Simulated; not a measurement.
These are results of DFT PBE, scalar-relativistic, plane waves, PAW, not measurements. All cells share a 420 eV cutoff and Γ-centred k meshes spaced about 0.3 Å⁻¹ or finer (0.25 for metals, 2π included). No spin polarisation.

All energies are static (0 K, no zero-point motion).

Compare these two cells of Sc₄BSb₃, each relaxed at this level.

1.

```xyz
8
Lattice="8.2945 0.0000 0.0000 -4.1473 7.1833 0.0000 0.0000 0.0000 3.2061" Properties=species:S:1:pos:R:3 pbc="T T T"
Sc   -2.5059    6.2357    1.6031
Sc    0.0000    1.8953    1.6031
Sc    2.5059    6.2357    1.6031
Sc    4.1473    2.3944    1.6031
B     0.0000    0.0000    0.0000
Sb    1.9998    3.6343    0.0000
Sb    0.0000    7.0980    0.0000
Sb   -1.9998    3.6343    0.0000
```

2.

```xyz
8
Lattice="3.7110 0.0000 0.0000 0.0000 4.0566 0.0000 0.0000 0.0000 12.1049" Properties=species:S:1:pos:R:3 pbc="T T T"
Sc    0.0000    0.0000    3.5623
Sc    0.0000    2.0283   10.9052
Sc    1.8555    2.0283    1.6199
Sc    1.8555    0.0000    6.9567
B     0.0000    0.0000    1.1660
Sb    0.0000    2.0283    8.0044
Sb    1.8555    2.0283    4.6274
Sb    1.8555    0.0000   11.5776
```

Problem. Which form is favoured at zero pressure, and by what margin per atom?

Solution. Cell 2 is lower, by 33 meV/atom. Cell 1 has space group P-6m2 (No. 187), 23.9 Å³/atom and no gap on its mesh; cell 2 has space group Pmm2 (No. 25), 22.8 Å³/atom and no gap. The shortest distance is 2.48 Å (Sc–B) in cell 1 and 2.40 Å (Sc–B) in cell 2. The denser one is the lower, and pressure would at first widen the difference. In cell 1, Sc on a site of symmetry mm2 is surrounded by 2 B at 2.48 Å and 4 Sb at 3.10 Å; B has 6 Sc at 2.48 Å and 2 B at 3.21 Å; Sb is surrounded by 6 Sc at 2.95–3.10 Å and 2 Sb at 3.21 Å; 1 more site not described. In cell 2, around Sc on its first site lie 1 B at 2.40 Å and 4 Sb at 2.95 Å; B is surrounded by 1 Sc at 2.40 Å, 2 Sb at 2.51 Å, 4 Sc at 2.79 Å and 2 Sc at 3.12 Å; Sb on its first site has 5 Sc at 2.90–2.94 Å; 5 more sites not described. Both come from trial cells of a structure search.

These runs have no spin–orbit coupling, which can matter for Sb. A magnetic state wasn't ruled out in cells without spin, among them Pmm2. Trial moments fell under 0.15 μB along the way in P-6m2 and Pmm2; another start might hold them. With atoms moved at random, cell 2 went lower on a coarse mesh, which no converged run confirmed. Other cells relaxed within their symmetry can be saddle points.

Wall time of the runs, where recorded: PBE single point (2 runs, 8 atoms), 50 to 70 s each on one thread; PBE cell relaxation (2 runs, 8 atoms), 3 to 7.8 min each on one thread; PBE phonon run, 11 min on 3 threads. They ran on Intel Xeon Platinum 8488C (Sapphire Rapids). Launch command of the longest: `dft run input.yaml --threads 3 --pin off --max-ram 7680MiB --backend cpu --events-out ev --progress --plain --runs-dir out`. Each time covers all that its run computed. The hosts were shared with other jobs. The program was a development build.
